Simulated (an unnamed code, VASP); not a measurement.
# Ni: VASP beside the unnamed code

```
Ni
1.0
     4.08209    0.00000    0.00000
    -2.04105    3.53520    0.00000
     0.00000    0.00000    2.45506
Ni
3
Direct
  0.00000 0.00000 0.00000
  0.33333 0.66667 0.50000
  0.66667 0.33333 0.50000
```

Alike in both runs: task single point; functional PBEsol; k mesh 10 × 10 × 15; occupations fermi-dirac, width 0.1 eV; no spin polarisation.

|  | VASP | unnamed code |
| --- | --- | --- |
| version | VASP 6.6.1 | unnamed code |
| potentials or method | VASP PAW PBE potentials, release 64 (Ni) | plane waves (420 eV) with PAW, scalar-relativistic |
| plane-wave cutoff (eV) | 520 | 420 |
| valence electrons in the cell | 30 | 54 |

|  | VASP | unnamed code | unnamed code less VASP |
| --- | --- | --- | --- |
| pressure (GPa) | -18.8 | -19.1 | -0.34 |
| largest component of the traceless stress (GPa) | 0.33 | 0.39 | +0.061 |

The two sets of potentials don't hold the same shells in valence. The unnamed code warned: «pseudo_functional_mismatch».

Caveats: so large a pressure means that the cell lies far from this level's equilibrium, or that cutoff or potentials fall short (VASP); the potentials were made for another functional, which shifts forces and pressure (VASP); the run has no spin polarisation. Spin polarisation is off, so any magnetic state and its effect on volume and gap are missing.

How long it took:

- unnamed code: 3.6 s of wall time on 2 threads of an Intel Xeon Platinum 8375C (Ice Lake).

Each run was timed once on a host shared with other jobs, which can slow it. A time includes anything else that the run computed. The unnamed code was a development build. These times show the scale of the cost.
